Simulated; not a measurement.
Method: DFT PBE, scalar-relativistic, plane waves, PAW. All cells share a 420 eV cutoff and Γ-centred k meshes spaced about 0.3 Å⁻¹ or finer (0.25 for metals, 2π included). Collinear spin where magnetic atoms keep a moment.

Relaxed structures of HWCl₆, with energies over the first row. Coordination counts Cl or H atoms around W (for each partner element, those within 1.25 times its shortest distance or 1.15 times the sum of covalent radii, where it is the nearest in units of that sum or under 1.3).

```json
{"#": "1", "form": "P-1", "sites": "H 1d; W 1a; Cl 2i, 2i, 2i", "V (Å³/atom)": "31.6", "coordination": "W 6", "ΔE (meV/atom)": "0", "moments": "ferromagnetic moments up to 0.5 μB"}
{"#": "2", "form": "I4/m", "sites": "H 2b; W 2a; Cl 4e, 8h", "V (Å³/atom)": "33.3", "coordination": "W 6", "ΔE (meV/atom)": "142", "moments": "ferromagnetic moments up to 0.6 μB"}
```

A further structure, relaxed alike (ferromagnetic moments up to 0.9 μB):

```yaml
crystal:
  lattice:
    - [5.15894, 2.97852, 2.99869]
    - [-5.15894, 2.97852, 2.99869]
    - [0.00000, -5.95703, 2.99869]
  atoms:
    - { symbol: H, position: [0.50000, 0.50000, 0.50000] }
    - { symbol: W, position: [0.00000, 0.00000, 0.00000] }
    - { symbol: Cl, position: [0.74666, 0.06270, 0.74666] }
    - { symbol: Cl, position: [0.06270, 0.74666, 0.74666] }
    - { symbol: Cl, position: [0.25334, 0.25334, 0.93730] }
    - { symbol: Cl, position: [0.93730, 0.25334, 0.25334] }
    - { symbol: Cl, position: [0.25334, 0.93730, 0.25334] }
    - { symbol: Cl, position: [0.74666, 0.74666, 0.06270] }
```

Q: Where does it fall in the ranking, and at what energy?

A: It is the highest, 245 meV/atom above row 1, with space group R-3m (No. 166) and 34.6 Å³/atom. Counting Cl or H atoms around W, this cell and row 1 both have W 6. Around H lie 6 Cl at 3.68 Å, 6 Cl at 4.08 Å and 2 W at 4.50 Å (long contacts); W is surrounded by 6 Cl at 2.31 Å and 2 H at 4.50 Å; Cl has 1 W at 2.31 Å, 4 Cl at 3.26 Å, 1 H at 3.68 Å, 3 Cl at 3.99–4.09 Å and 1 H at 4.08 Å.

No dispersion correction is applied, so the spacing and binding between layers, chains or molecules are poorly described (P-1, I4/m, R-3m), and this can change margins and order among such cells. These runs have no spin–orbit coupling, which can matter for W. With hydrogen, zero-point motion can shift such differences by 10 meV/atom or more. The magnetic state reached may not be the lowest. Cells relaxed within their symmetry can be saddle points. Some types were kept out of the candidates beforehand, so the set may lack a known form.

Cost: 3 of the runs behind this (PBE cell relaxation; inputs of 8 atoms) took 91 s to 4.8 min of wall time each, on 1 to 4 threads of Intel Xeon Platinum 8259CL (Skylake/Cascade Lake). Launch command of the longest: `dft run input.yaml --threads 4 --pin off --max-ram 10240MiB --backend cpu --events-out ev --progress --plain --runs-dir out`. The hosts were shared with other jobs. The program was a development build.
